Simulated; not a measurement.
Method: DFT PBE, scalar-relativistic, plane waves, PAW. Settings: cutoff 420 eV, Γ-centred meshes spaced at most about 0.3 Å⁻¹, and about 0.25 Å⁻¹ or finer for metals (2π included), Gaussian smearing. No spin polarisation.

These are static total energies at zero pressure.

Two relaxed structures of Sn2GeO2:

A.

Space group P4mm (No. 99). a = 3.843 Å, b = 3.843 Å, c = 6.357 Å, α = 90.00°, β = 90.00°, γ = 90.00°
```csv
atom,site,symmetry,x,y,z
Sn,1b,4mm,0.5000,0.5000,0.8026
Sn,1a,4mm,0.0000,0.0000,0.4212
Ge,1b,4mm,0.5000,0.5000,0.2303
O,2c,2mm.,0.5000,0.0000,0.6546
```

B.

Space group P-3m1 (No. 164). a = 3.085 Å, b = 3.085 Å, c = 11.640 Å, α = 90.00°, β = 90.00°, γ = 120.00°
| atom | site | symmetry | x | y | z |
| --- | --- | --- | --- | --- | --- |
| Sn | 2d | 3m. | 0.6667 | 0.3333 | 0.3772 |
| Ge | 1a | -3m. | 0.0000 | 0.0000 | 0.0000 |
| O | 2d | 3m. | 0.6667 | 0.3333 | 0.9198 |

Question: Which would you expect to be lower, and how large is the difference?

Answer: They are level within the accuracy (3 meV/atom apart, with A the lower in these runs). A has space group P4mm (No. 99), 18.8 Å³/atom and no gap on its mesh; B has space group P-3m1 (No. 164), 19.2 Å³/atom and no gap. The shortest distance is 2.14 Å (Sn–O) in A and 2.01 Å (Ge–O) in B. In A, Sn on its first site has 4 O at 2.14 Å and 1 Ge at 2.72 Å; Ge has 1 Sn at 2.72 Å and 4 Sn at 2.98 Å; O is surrounded by 2 Sn at 2.14 Å, 2 Sn at 2.43 Å and 4 O at 2.72 Å; 1 more site not described. In B, Sn has 6 Sn at 3.09 Å, 3 Sn at 3.37 Å and 3 O at 3.89 Å; around Ge lie 6 O at 2.01 Å; around O lie 3 Ge at 2.01 Å, 3 O at 2.58 Å, 6 O at 3.09 Å, 3 Ge at 3.68 Å and 3 Sn at 3.89 Å. Both come from invented guesses.

The k mesh leaves some 4 meV/atom of noise in the energy of each metallic cell. Weakly bound directions are ill-defined at this level, which has no dispersion term (P-3m1), and this can change margins and order among such cells. The zero gap of P-3m1 may come from the functional, which often closes small gaps. Cells relaxed within their symmetry can be saddle points.
